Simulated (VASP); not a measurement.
# BaF2 in VASP: one cell, several levels of theory, part 2 of 2

VASP 6.6.1, plane waves, PAW.

### 3 r2SCAN at this geometry

The input, INCAR:

```
ENCUT = 520.000000
SIGMA = 0.010000
EDIFF = 1.00e-07
ALGO = Normal
METAGGA = R2SCAN
PREC = Accurate
IBRION = -1
ISIF = 2
ISMEAR = 0
NBANDS = 19
NELM = 120
NSW = 0
LASPH = .TRUE.
LCHARG = .FALSE.
LWAVE = .FALSE.
LREAL = .FALSE.
```

The input, KPOINTS:

```
KPOINTS created by Atomic Simulation Environment
0
Gamma
8 8 8
0 0 0
```

The input, KPOINTS_OPT:

```
special points
7
Reciprocal
0.0000000000 0.0000000000 0.0000000000 1
0.5000000000 0.0000000000 0.5000000000 1
0.6250000000 0.2500000000 0.6250000000 1
0.3750000000 0.3750000000 0.7500000000 1
0.5000000000 0.5000000000 0.5000000000 1
0.5000000000 0.2500000000 0.7500000000 1
0.0000000000 0.2447920000 -0.2447920000 1
```

The input, POSCAR:

```
Ba F
 1.0000000000000000
     0.0000000000000000    2.9732772210000000    2.9732772210000000
     2.9732772210000000    0.0000000000000000    2.9732772210000000
     2.9732772210000000    2.9732772210000000    0.0000000000000000
 Ba  F
   1   2
Cartesian
  0.0000000000000000  0.0000000000000000  0.0000000000000000
  1.4866386105000000  1.4866386105000000  1.4866386105000000
  4.4599158315000000  4.4599158315000000  4.4599158315000000
```

On the command line:

```bash
$ mpirun -np 1 vasp_std
```

Standard output, without the iteration lines:

```text
POSCAR found type information on POSCAR BaF
 POSCAR found :  2 types and       3 ions
 -----------------------------------------------------------------------------
|                                                                             |
|                                                                             |
|     You enforced a specific xc type in the INCAR file but a different       |
|     I HOPE YOU KNOW WHAT YOU ARE DOING!                                     |
|                                                                             |
 -----------------------------------------------------------------------------

 LDA part: xc-table for (None), standard interpolation
 POSCAR, INCAR and KPOINTS ok, starting setup
 FFT: planning ... GRIDC
 FFT: planning ... GRID_SOFT
 FFT: planning ... GRID
 WAVECAR not read
 entering main loop
 Start KPOINTS_OPT (optional k-point list driver)
k-point batch [1-7\7]
```

OSZICAR:

```text
N       E                     dE             d eps       ncg     rms          rms(c)
DAV:   1     0.112052198595E+03    0.11205E+03   -0.13773E+04  1110   0.123E+03
DAV:   2    -0.468554109573E+02   -0.15891E+03   -0.15306E+03  1354   0.275E+02
DAV:   3    -0.538839553380E+02   -0.70285E+01   -0.69995E+01  1517   0.569E+01
DAV:   4    -0.539562212762E+02   -0.72266E-01   -0.72169E-01  1309   0.570E+00
DAV:   5    -0.539577454962E+02   -0.15242E-02   -0.15241E-02  1335   0.599E-01    0.903E+00
DAV:   6    -0.447535054913E+02    0.92042E+01   -0.33981E+00  1239   0.175E+01    0.412E+00
DAV:   7    -0.447951523057E+02   -0.41647E-01   -0.12696E+00  1252   0.869E+00    0.270E+00
DAV:   8    -0.450307920326E+02   -0.23564E+00   -0.17085E+00  1126   0.105E+01    0.348E+00
DAV:   9    -0.448137818539E+02    0.21701E+00   -0.55908E-01  1141   0.594E+00    0.851E-01
DAV:  10    -0.448002480829E+02    0.13534E-01   -0.11076E-01  1212   0.260E+00    0.256E-01
DAV:  11    -0.448008065755E+02   -0.55849E-03   -0.36206E-03  1185   0.441E-01    0.199E-01
DAV:  12    -0.448005990686E+02    0.20751E-03   -0.46594E-04  1173   0.182E-01    0.115E-01
DAV:  13    -0.448004420164E+02    0.15705E-03   -0.68316E-04  1229   0.203E-01    0.273E-02
DAV:  14    -0.448004423450E+02   -0.32859E-06   -0.23932E-05  1245   0.378E-02    0.830E-03
DAV:  15    -0.448004422782E+02    0.66721E-07   -0.12985E-06  1245   0.854E-03    0.365E-03
DAV:  16    -0.448004421794E+02    0.98874E-07   -0.15699E-07   891   0.313E-03
   1 F= -.44800442E+02 E0= -.44800442E+02  d E =-.995226E-43
       N       E                     dE             ncg
DAV:   1     0.782492805889E+03   -0.57666E+04      266
DAV:   2    -0.268367441668E+03   -0.10509E+04      317
DAV:   3    -0.315778551983E+03   -0.47411E+02      358
DAV:   4    -0.316635314206E+03   -0.85676E+00      311
DAV:   5    -0.316648357333E+03   -0.13043E-01      358
DAV:   6    -0.316648557127E+03   -0.19979E-03      317
DAV:   7    -0.316648560657E+03   -0.35303E-05      344
DAV:   8    -0.316648560740E+03   -0.82367E-07      264
```

Parts of OUTCAR:

```text
k-points           NKPTS =     29   k-points in BZ     NKDIM =     29   number of bands    NBANDS=     19

   NELECT =      24.0000    total number of electrons

   dimension x,y,z NGX =    32 NGY =   32 NGZ =   32
   dimension x,y,z NGXF=    64 NGYF=   64 NGZF=   64

  energy-cutoff  :      520.00
  volume of cell :       52.57
      direct lattice vectors                 reciprocal lattice vectors
     0.000000000  2.973277221  2.973277221    -0.168164609  0.168164609  0.168164609
     2.973277221  0.000000000  2.973277221     0.168164609 -0.168164609  0.168164609
     2.973277221  2.973277221  0.000000000     0.168164609  0.168164609 -0.168164609

 k-points in reciprocal lattice and weights: KPOINTS created by Atomic Simulation Env
   0.00000000  0.00000000  0.00000000       0.002
   0.12500000  0.00000000  0.00000000       0.016
   0.25000000  0.00000000  0.00000000       0.016
   0.37500000  0.00000000  0.00000000       0.016
   0.50000000  0.00000000  0.00000000       0.008
   0.12500000  0.12500000  0.00000000       0.012
   0.25000000  0.12500000  0.00000000       0.047
   0.37500000  0.12500000  0.00000000       0.047
[... 21 more k-points ...]

 E-fermi :  -1.8987

 k-point     1 :       0.0000    0.0000    0.0000
  band No.  band energies     occupation
      1     -25.5502      2.00000
      2     -22.3474      2.00000
      3     -21.8593      2.00000
      4      -9.5399      2.00000
      5      -9.5399      2.00000
      6      -9.5399      2.00000
      7      -3.9415      2.00000
      8      -3.9415      2.00000
      9      -3.9415      2.00000
     10      -2.1798      2.00000
     11      -2.1798      2.00000
     12      -2.1798      2.00000
     13       5.8331      0.00000
     14       8.3219      0.00000
     15       8.3219      0.00000
     16      11.3111      0.00000
     17      11.3111      0.00000
     18      11.3111      0.00000
     19      15.0244      0.00000

 k-point     2 :       0.1250    0.0000    0.0000
  band No.  band energies     occupation
      1     -25.4851      2.00000
      2     -22.3687      2.00000
      3     -21.9406      2.00000
      4      -9.5895      2.00000
      5      -9.5826      2.00000
      6      -9.5825      2.00000
      7      -3.8556      2.00000
      8      -3.8556      2.00000
      9      -3.7131      2.00000
     10      -2.3016      2.00000
     11      -2.1955      2.00000
     12      -2.1954      2.00000
     13       6.2115      0.00000
     14       8.3100      0.00000
     15       8.3100      0.00000
     16      11.0879      0.00000
     17      11.3171      0.00000
     18      11.3171      0.00000
     19      14.3235      0.00000

 k-point     3 :       0.2500    0.0000    0.0000
  band No.  band energies     occupation
      1     -25.3128      2.00000
      2     -22.4389      2.00000
      3     -22.1315      2.00000
      4      -9.6908      2.00000
      5      -9.6807      2.00000
      6      -9.6807      2.00000
      7      -3.6679      2.00000
      8      -3.6679      2.00000
      9      -3.1738      2.00000
     10      -2.5440      2.00000
     11      -2.2123      2.00000
     12      -2.2123      2.00000
     13       7.0483      0.00000
     14       8.2986      0.00000
     15       8.2986      0.00000
     16      10.5368      0.00000
     17      11.3466      0.00000
     18      11.3466      0.00000
     19      13.3898      0.00000

 k-point     4 :       0.3750    0.0000    0.0000
  band No.  band energies     occupation
      1     -25.1107      2.00000
      2     -22.5865      2.00000
      3     -22.2760      2.00000
      4      -9.7729      2.00000
      5      -9.7729      2.00000
      6      -9.7714      2.00000
      7      -3.5162      2.00000
      8      -3.5162      2.00000
      9      -2.8032      2.00000
     10      -2.5680      2.00000
     11      -2.1901      2.00000
     12      -2.1901      2.00000
     13       7.8315      0.00000
     14       8.3083      0.00000
     15       8.3083      0.00000
     16       9.6286      0.00000
     17      11.4025      0.00000
     18      11.4026      0.00000
     19      13.6446      0.00000

 k-point     5 :       0.5000    0.0000    0.0000
  band No.  band energies     occupation
      1     -25.0143      2.00000
      2     -22.6819      2.00000
      3     -22.3136      2.00000
      4      -9.8096      2.00000
      5      -9.8095      2.00000
      6      -9.7999      2.00000
      7      -3.4665      2.00000
      8      -3.4664      2.00000
      9      -2.8448      2.00000
     10      -2.3695      2.00000
     11      -2.1666      2.00000
     12      -2.1666      2.00000
     13       8.3178      0.00000
     14       8.3178      0.00000
     15       8.5376      0.00000
     16       8.7077      0.00000
     17      11.4368      0.00000
     18      11.4368      0.00000
     19      14.3738      0.00000

 k-point     6 :       0.1250    0.1250    0.0000
  band No.  band energies     occupation
      1     -25.4630      2.00000
      2     -22.3734      2.00000
      3     -21.9700      2.00000
      4      -9.6486      2.00000
      5      -9.6486      2.00000
      6      -9.5010      2.00000
      7      -3.7739      2.00000
      8      -3.7739      2.00000
      9      -3.7325      2.00000
     10      -2.4744      2.00000
     11      -2.1389      2.00000
     12      -2.1389      2.00000
     13       6.3217      0.00000
     14       8.1249      0.00000
     15       8.5176      0.00000
     16      10.9085      0.00000
     17      11.3676      0.00000
     18      11.3676      0.00000
     19      15.0896      0.00000

 k-point     7 :       0.2500    0.1250    0.0000
  band No.  band energies     occupation
      1     -25.3246      2.00000
      2     -22.4186      2.00000
      3     -22.1343      2.00000
      4      -9.7610      2.00000
      5      -9.7608      2.00000
      6      -9.5163      2.00000
      7      -3.6184      2.00000
      8      -3.5800      2.00000
      9      -3.3072      2.00000
     10      -2.7419      2.00000
     11      -2.1492      2.00000
     12      -2.1201      2.00000
     13       6.8500      0.00000
     14       8.1617      0.00000
     15       8.6517      0.00000
     16      10.4427      0.00000
     17      11.4112      0.00000
     18      11.4327      0.00000
     19      14.0225      0.00000

[... the tables of k-points 8 to 29 left out ...]

  Total        3.8747367      3.8747367      3.8747367      0.0000000     -0.0000000      0.0000000
  in kB      118.0909367    118.0909367    118.0909367      0.0000000     -0.0000000      0.0000000
  external PRESSURE =     118.0909367 kB  Pullay stress =       0.0000000 kB

 POSITION                                       TOTAL-FORCE (eV/Angst)
 -----------------------------------------------------------------------------------
      0.00000      0.00000      0.00000         0.000000      0.000000     -0.000000
      1.48664      1.48664      1.48664         0.000000     -0.000000      0.000000
      4.45992      4.45992      4.45992        -0.000000      0.000000     -0.000000
 -----------------------------------------------------------------------------------
    total drift:                               -0.000000     -0.000000      0.000000

  FREE ENERGIE OF THE ION-ELECTRON SYSTEM (eV)
  ---------------------------------------------------
  free  energy   TOTEN  =       -44.8004421794 eV

  energy  without entropy=      -44.8004421794  energy(sigma->0) =      -44.80044218
```

Hardware: 1 MPI rank of Intel Xeon Platinum 8488C, shared host.

The levels at the points of KPOINTS_OPT are read from vasprun.xml.

Near the gap, in eV above the top of the last filled band v; c is the band after it:

| point | v−1 | v | c | c+1 |
| --- | --- | --- | --- | --- |
| Γ | -0.19 | -0.19 | 7.83 | 10.31 |
| X | -0.23 | -0.23 | 7.85 | 10.47 |
| U | -0.29 | -0.28 | 8.16 | 10.90 |
| K | -0.29 | -0.28 | 8.16 | 10.90 |
| L | -0.17 | -0.17 | 10.31 | 10.31 |
| W | -0.41 | -0.38 | 8.17 | 11.04 |

r2SCAN gives an indirect gap of 7.83 eV, from (0.00, 0.24, -0.24) to Γ; the least direct gap is 8.01 eV. The pressure is 11.81 GPa; the forces vanish within 0.01 eV/Å.

### 4 Results

The summary covers parts 1 to 2.

```
 level  gap (eV)  pressure (GPa)  unnamed: gap (eV)  unnamed: pressure (GPa)
   PBE      7.29           13.23              7.38                   11.31
r2SCAN      7.83           11.81              7.92                   10.01
```

In words: The gap spans 7.29 eV (PBE) to 7.83 eV (r2SCAN). Spin-orbit coupling is left out, though the cell holds Ba (Z = 56). The pressure is highest with PBE (13.2 GPa) and lowest with r2SCAN (11.8 GPa), which orders the cells that they would relax to. The two programs agree on the gap within 0.10 eV, far less than the spread between functionals. Datasets and cutoffs are each program's own.

Wall-clock times with 3 atoms in the input: PBE single point, 23 s; r2SCAN single point, 65 s. They ran on one MPI rank of Intel Xeon Platinum 8488C. Each time covers all that its run computed. The machines were shared with other jobs, which can slow a run.
